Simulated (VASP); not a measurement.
A VASP 6.6.1 single-point calculation on InP

INCAR

```
SIGMA = 0.02
IBRION = -1
LWAVE = .FALSE.
ENCUT = 520
NELM = 62
LASPH = .TRUE.
EDIFF = 1E-7
ISPIN = 2
PREC = Accurate
ISIF = 2
ISMEAR = -1
LCHARG = .FALSE.
LREAL = .FALSE.
GGA = PE
MAGMOM = 1
NSW = 0
NBANDS = 16
```

KPOINTS

```
KPOINTS created by Atomic Simulation Environment
0
Gamma
8 8 8
0 0 0
```

POSCAR

```
In P
 1.0000000000000000
     0.0667556006000000    2.9537876380000001    2.9537876380000001
     2.9537876380000001    0.0667556006000000    2.9537876380000001
     3.0205432386000002    3.0205432386000002    0.0000000000000000
 In  P
   1   1
Cartesian
  0.0000000000000000  0.0000000000000000  0.0220193341740513
  1.5102716193000001  1.5102716193000001  1.4548744848259485
```

The recommended PBE PAW datasets give the neutral cell 18 valence electrons.

Command

```
mpirun -np 1 vasp_std
```

Standard output (part)

```
POSCAR found type information on POSCAR InP
 POSCAR found :  2 types and       2 ions
|     EEEEEEE  RRRRRR   RRRRRR   OOOOOOO  RRRRRR      ###     ###     ###     |
|     E        R     R  R     R  O     O  R     R     ###     ###     ###     |
|     E        R     R  R     R  O     O  R     R     ###     ###     ###     |
|     EEEEE    RRRRRR   RRRRRR   O     O  RRRRRR       #       #       #      |
|     E        R    R   R    R   O     O  R    R      ###     ###     ###     |
|     EEEEEEE  R     R  R     R  OOOOOOO  R     R     ###     ###     ###     |
|     ERROR: You have set 1 value(s) for MAGMOM; however for                  |
|     spin-polarized calculations (ISPIN=2), MAGMOM has to be a list of       |
|     NIONS values. NIONS=2 in your calculation.                              |
|       ---->  I REFUSE TO CONTINUE WITH THIS SICK JOB ... BYE!!! <----       |
```

VASP stopped before the first electronic step.

The fault: too few starting moments.

The run took about 0.8 s on one core of a shared host (Intel Xeon Platinum 8488C).
